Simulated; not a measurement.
The elements of this relaxed trial crystal are hidden behind letters.

```
lattice vectors (Å)
   2.4922   -4.3662    0.0000
   2.4922    4.3662    0.0000
  -1.5131    0.0000    4.6816
fractional positions
X 0.5786 0.4110 0.9995
X 0.2619 0.7459 0.0007
X 0.4110 0.5786 0.4995
X 0.7459 0.2619 0.5007
Z 0.9091 0.0830 0.9907
Z 0.0830 0.9091 0.4907
Q 0.5022 0.6614 0.8613
Q 0.2624 0.0444 0.9063
Q 0.8713 0.4189 0.8666
Q 0.6614 0.5022 0.3613
Q 0.0444 0.2624 0.4063
Q 0.4189 0.8713 0.3666
```

The calculation used an electronic-structure code, DFT PBE, scalar-relativistic, plane waves, PAW. Cutoff 420 eV, Γ-centred 6×6×6 mesh (12-atom cell), Gaussian smearing of 0.02 eV, no spin polarisation.

- Space group: Cc (No. 9)
- Conventional cell: a = 4.984 Å, b = 8.732 Å, c = 4.920 Å, β = 107.9°
- Volume per atom: 8.49 Å³
- Density: 4.28 g/cm³
- Energy over the elements: −2.228 eV/atom
- Gap on the 6×6×6 mesh of the 12-atom cell: 3.55 eV

Energies are uncorrected and count from the elements' standard states at the same level.

Problem. X is an s-block element of period 2, Z is a d-block element of period 4 and Q is a p-block element of period 2. Which elements are they?

Solution. X = Be, Z = Zn, Q = O, so the formula is Be2ZnO3. Density times volume gives a mean mass of 4.28 × 8.49/1.6605 = 21.9 u per atom, and this set has 21.9 u. Among the elements that the hints allow, noble gases aside, only these give it. Around Be on its first site lie 4 O at 1.64–1.70 Å; around Zn lie 4 O at 1.96–1.98 Å; around O on its first site lie 3 Be at 1.67–1.70 Å and 1 Zn at 1.97 Å; 3 more sites not described.

Kohn–Sham gaps at this level usually fall short of measured ones. A later test with randomly moved atoms came back to the same energy, though modes that don't fit the test's cell weren't probed. Another cell of the same search, in Cmc2_1, lies 43 meV/atom lower, so this cell isn't the stable form at this level.

Timing: 3 of the runs behind this (PBE cell relaxation; inputs of 12 atoms) needed 31 s to 2.1 min of wall time each, on one thread of Intel Xeon Platinum 8488C (Sapphire Rapids). Launch command: `dft run input.yaml --threads 1 --pin off --max-ram 2560MiB --backend cpu --events-out ev --progress --plain --runs-dir out`. The hosts were shared, and the program was a development build.
